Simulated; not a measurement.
The cell is TiO2 (1T monolayer); cell and atoms were relaxed with r2SCAN. The sheet's in-plane cell has a = 2.973 Å, b = 2.973 Å (γ = 120.0°), and its outermost atoms lie 1.91 Å apart along the normal. Ti is surrounded by 6 O at 1.96 Å and 6 Ti at 2.97 Å; O is surrounded by 3 Ti at 1.96 Å.

```xyz
3
Lattice="2.9726 0.0000 0.0000 -1.4863 2.5743 0.0000 0.0000 0.0000 28.9589" Properties=species:S:1:pos:R:3 pbc="T T F"
Ti    0.0000    0.0000    9.0000
O     0.0000    1.7162    9.9551
O     1.4863    0.8581    8.0449
```
Periodic in the plane only; c spans the vacuum.

3 runs of the program on this cell differ in the functional (and in the settings that go with it). Levels are in eV from each run's valence top; v1 is the last filled band, c1 the first empty one.

Run A, mean stress 0.0 N/m (compression positive):
```tsv
point	v4	v3	v2	v1	c1	c2
Γ	-3.77	-0.68	-0.21	-0.21	3.14	3.14
M	-2.65	-1.74	-1.28	-0.68	3.39	4.21
K	-2.88	-1.50	-1.50	-1.11	3.35	4.46
```

Run B, mean stress +2.1 N/m (compression positive):
```tsv
point	v4	v3	v2	v1	c1	c2
Γ	-3.69	-0.67	-0.17	-0.17	2.78	2.78
M	-2.56	-1.70	-1.21	-0.64	3.05	3.84
K	-2.80	-1.44	-1.44	-1.06	2.99	4.09
```

Run C, mean stress -2.3 N/m (compression positive):
```tsv
point	v4	v3	v2	v1	c1	c2
Γ	-4.12	-0.72	-0.21	-0.21	5.42	5.42
M	-2.95	-1.90	-1.44	-0.74	5.67	6.64
K	-3.23	-1.64	-1.64	-1.26	5.69	6.88
```

Question: Match the runs to PBE, r2SCAN, r2SCAN0.

Answer: A is r2SCAN, B is PBE, C is r2SCAN0. In order of the gap: PBE 2.78, r2SCAN 3.14, r2SCAN0 5.42 eV. The stress vanishes for r2SCAN, which relaxed the cell.

The calculation is spin-unpolarised, and the structure need not be a phase that has been made.

The stress of a hybrid is loosely converged in these runs.

The meshes of the hybrids are coarse, so their gaps aren't converged to the digits shown.

Wall times with 3 atoms in the input: PBE band structure, 3.7 s on 2 threads; r2SCAN single point, 7.2 s on 2 threads; r2SCAN relaxation, 15 s on one NVIDIA H100 GPU, with 2 threads; PBE relaxation, 18 s on one NVIDIA H100 GPU, with 2 threads; r2SCAN0 single point, 31 s on one NVIDIA H100 GPU, with 2 threads. They ran on 2 threads of AMD EPYC 7R13 (Zen 3), plus one NVIDIA H100 GPU for 3 of the runs. This isn't a like-for-like benchmark. The hosts were shared, and the program was a development build.
